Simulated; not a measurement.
input.yaml

```yaml
crystal:
  lattice:
    - [0.0, 2.3680617045, 2.3680617045]
    - [2.3680617045, 0.0, 2.3680617045]
    - [2.3680617045, 2.3680617045, 0.0]
  atoms:
    - { symbol: Ce, position: [0.0, 0.0, 0.0], spin: 1.0 }
hamiltonian:
  xc: pbe
  pseudopotentials:
    kind: paw
    paw:
      Ce: "pseudopotentials/Ce.paw"
basis:
  ecutwfc: 200
  fft_grid_basis: typed
kpoints:
  mp_grid: { grid: [11, 11, 11], shift: [0, 0, 0] }
magnetization:
  spin_polarized: true
scf:
  occupations: { method: fermi_dirac, width: 0.05 }
  lower_state_search: "off"
output:
  stress: true
  write_density: true
  write_potential: true
  elf: true
  volumetric_format: npy
```

and its output:

```
Warning: basis.ecutwfc = 200 eV is below the records' recommended 420 eV, and the density's cutoff is lower with it unless basis.ecutrho_ratio is high enough to keep the records' density cutoff: compare with a run at a higher cutoff
band count auto-derived: 16, from the close of a first SCF at 11 (N_el = 12.0; filled up to band 6; 11 by the electrons, moments and atoms)
Engine: dft, x86_64-unknown-linux-gnu
Pseudopotentials: kind: paw
Pseudopotential: Ce, paw, valence charge 12, recommended cutoff 420 eV (normal) 
Functional definition: PBE
  parameter kappa = 0.804
  parameter beta = 0.06672455060314922
  exchange = pbe_x(kappa = kappa, mu = beta*pi^2/3)
  correlation = pbe_c(beta = beta)
Crystal: 1 atoms, lattice volume = 26.559 Å³
Basis set: ecut = 200 eV, 169 PW (Γ)
Bands: 11, of which v1, the nominal top of the filled ones, is band 6 counted from 1 (5 counted from 0)
Symmetry: 48 space group operations
Space group: Fm-3m (ITA 225), of the structure as read, at distance tolerance 3.0e-5 Å
Magnetic group: BNS 225.116 (UNI 1618), of the structure as read, at distance tolerance 3.0e-5 Å
k-points: 56 of 1331
Non-local potential: Ce, projectors of the file, l = 0: 3, l = 1: 2, l = 2: 2, l = 3: 3
PAW form: soft (Blöchl's): semilocal exchange-correlation on the pseudo side does not see the compensation charge
PAW one-centre angular grid: Ce, 590 points (default); XC on 64 Gauss nodes
Initial density: superposition of atomic densities (chi_scale 0.1, normalization cell)
Starting moments: Σ|m| = 1 μB on 1 of 1 site
Initial wavefunctions: pseudopotential atomic-orbital guess
Functional: x = pbe(κ = 0.804, μ = 0.2195149727645171), c = pbe(β = 0.06672455060314922)
SCF iter   1: F=—  HF=-6578.365446 eV  |F-HF|=—  |Δ(HF+E_count)|=         —  Δρ=1.44e-1 (↑1.44e-1 ↓1.34e-1)  dr2=1.29e1  dr2_m=1.91e-1  M=0.169 μB ∫|m|=0.171 μB  β_m=0.30  ethr=3.10e-3  ⟨swp⟩=4.1  Hψ=5921  notcnv=0
SCF iter   2: F=—  HF=-6575.044350 eV  |F-HF|=—  |Δ(HF+E_count)|=    3.32e0  Δρ=9.77e-2 (↑9.77e-2 ↓9.30e-2)  dr2=5.80e0  dr2_m=9.61e-2  M=0.145 μB ∫|m|=0.145 μB  β_m=0.30  ethr=3.10e-3  ⟨swp⟩=3.0  Hψ=3520  notcnv=0  defer=29
SCF iter   3: F=—  HF=-6576.318310 eV  |F-HF|=—  |Δ(HF+E_count)|=    1.27e0  Δρ=2.66e-1 (↑2.66e-1 ↓1.30e-1)  dr2=3.71e1  dr2_m=1.20e0  M=1.223 μB ∫|m|=1.223 μB  β_m=1.00  ethr=3.10e-3  ⟨swp⟩=4.8  Hψ=5992  notcnv=0  defer=17
SCF iter   4: F=—  HF=-6573.490428 eV  |F-HF|=—  |Δ(HF+E_count)|=    2.83e0  Δρ=5.83e-2 (↑5.83e-2 ↓3.23e-2)  dr2=8.58e-1  dr2_m=2.11e-1  M=0.183 μB ∫|m|=0.183 μB  β_m=0.30  ethr=3.10e-3  ⟨swp⟩=3.9  Hψ=4829  notcnv=0  defer=2
SCF iter   5: F=—  HF=-6573.583575 eV  |F-HF|=—  |Δ(HF+E_count)|=   9.31e-2  Δρ=1.59e-2 (↑1.52e-2 ↓1.59e-2)  dr2=5.55e-3  dr2_m=5.22e-2  M=0.295 μB ∫|m|=0.295 μB  β_m=0.30  ethr=3.10e-3  ⟨swp⟩=3.9  Hψ=3286  notcnv=0
...
iter 6 did not close the SCF: its close was put off for a magnetic moment that had not settled (scf_convergence_deferred on its scf_iter line)
SCF iter   6: F=-6573.705734 eV  HF=-6573.705734 eV  |F-HF|=1.34e-10  |Δ(HF+E_count)|=  9.09e-12  Δρ=9.16e-7 (↑2.43e-7 ↓9.16e-7)  dr2=2.53e-10  dr2_m=4.53e-11  M=0.000 μB ∫|m|=0.000 μB  β_m=0.94  ethr=1.59e-12  ⟨swp⟩=3.3  Hψ=6024  notcnv=0
SCF iter   7: F=-6573.705734 eV  HF=-6573.705734 eV  |F-HF|=7.28e-12  |Δ(HF+E_count)|=  6.91e-11  Δρ=1.61e-7 (↑9.95e-8 ↓1.61e-7)  dr2=1.18e-12  dr2_m=4.05e-12  M=0.000 μB ∫|m|=0.000 μB  ethr=1.59e-12  ⟨swp⟩=3.3  Hψ=5684  notcnv=0
WARN: the starting moments were not kept: the SCF closed with an absolute magnetisation of 2.8e-6 μB, where they sum to 1 μB in size (1 site). That is at most 0.1 of that sum. Measured as dr2_m measures the in/out step, that magnetisation stands 1.5e-12 eV from none, at or under the dr2_threshold of 1.0e-7 eV: it is no larger than a step whose dr2_m would equal this threshold. The system may hold no moment; this SCF shows only that its start led to no more than that. This SCF took its magnetisation from the state that an earlier stage of the run handed on, and the starting moments (crystal.atoms[].spin, magnetization.per_species, magnetization.initial_magnetization, or on a non-collinear deck that types none of these the spinor_matrix: blocks that start its atoms; where the total moment is fixed, keep their sum and leave initial_magnetization as it is) reach it only through that state. Under a hybrid functional, moments that its semilocal warm-up loses can be held through it (magnetization.spin_locking: {lock_spins: true, release_at_the_exchange_loop: true}, refused in a deck that types no crystal.atoms[].spin or magnetization.per_species, and beside md: or magnetic_configurations:, beside output.atomic_orbital_hamiltonian at one k-point under exchange of full range, and beside output.current_voltage). To try another start, change the starting moments or, where the run itself opened from a saved state (the deck's checkpoint.read, a session's seed or a resume), run it without that state.
SCF 2 converged in 7 iterations: F = -6573.705734 eV  dr2 = 1.18e-12
SCF converged after 23 iterations (16 of them on 11 bands)
Magnetization: 0.0000 μB (6.0000 up, 6.0000 down)
Absolute magnetization: 0.0000 μB (∫|ρ↑−ρ↓|, with the PAW one-centre terms)
Spin contamination: 0.0000 ħ² per cell (⟨S²⟩ above its minimum at these occupations)
Per-site moments (μB) at R_I (Å): [(2.0027789111158697e-7, 1.3814398038541027)]
Free energy (F): -6573.705734 eV
Harris-Foulkes:  -6573.705734 eV  (|F-HF|=7.28e-12)
Internal energy: -6573.683397 eV  (E = F + TS)
E sigma→0 (E₀):  -6573.694565 eV
Entropy (-TS):   -0.022337 eV (-22.337 meV/atom)
Fermi energy:    16.274384 eV
--- Per-component energies (eV) ---
  E_band       = 22.031732
  E_kinetic    = 374.957058
  E_local      = -305.379666  (includes V_loc(G=0)·N_el)
  E_nonlocal   = -40.718537
  E_hartree    = 104.068903
  E_xc         = -224.489476
  E_vxc        = -249.733813  (∫ρ·V_xc dr)
  E_paw        = -5478.459534  (= ΣΔE_a)
  E_vpaw       = 34.768828  (= ΣTr[D̂ρ^β])
  E_aug_tail   = 0.000039  (compensation charges beyond the density's cutoff)
  E_ewald      = -1003.662185
  E_smearing   = -0.022337  (= −TS)
  E_closure    = 0.000000  (closes the sum)
  Σ components = -6573.705734   (vs F -6573.705734, Δ=0.00e0)
--- Stress (GPa, compression-positive) ---
       -4.709143       0.000000       0.000000
       -0.000000      -4.709143       0.000000
        0.000000      -0.000000      -4.709143
  P = ⅓ Tr σ = -4.7091 GPa (-47.091 kbar)
--- Band table (eV; the first three rows and the last of 112) ---
  k-point 0 ↑: bands = ["-18.4953", "0.6436", "0.6436", "0.6436", "13.4757", "15.8943", "16.4953", "16.4953", "16.4953", "17.8683", "17.8683", "17.8683", "18.0775", "18.0775", "18.0775", "21.4608"]
  k-point 1 ↑: bands = ["-18.4530", "0.3737", "0.6171", "0.6171", "13.8493", "15.8289", "16.4670", "16.5209", "16.5209", "17.5440", "17.5440", "17.8736", "18.0690", "18.5309", "18.5309", "21.3426"]
  k-point 2 ↑: bands = ["-18.3454", "-0.3034", "0.5388", "0.5388", "14.5657", "15.8773", "16.4178", "16.5892", "16.5892", "17.1529", "17.1529", "17.8890", "18.2243", "18.8467", "18.8467", "21.3222"]
  k-point 55 ↓: bands = ["-17.7766", "-1.3415", "-1.1758", "-0.3480", "15.0849", "16.2263", "16.3613", "16.5220", "16.9471", "17.0122", "17.4166", "17.6936", "17.9207", "18.5431", "20.9359", "24.8327"]
```

Command:

```sh
dft run input.yaml --threads 1 --pin off --max-ram 3584MiB --backend cpu --events-out ev --progress --plain --runs-dir out
```

On 1 thread of Intel(R) Xeon(R) Platinum 8259CL CPU @ 2.50GHz (Skylake/Cascade Lake) (shared host) this took about 7.1 s of wall time and 7.1 s of CPU time.

Open f shells have many self-consistent states, so the state found may not be the lowest.
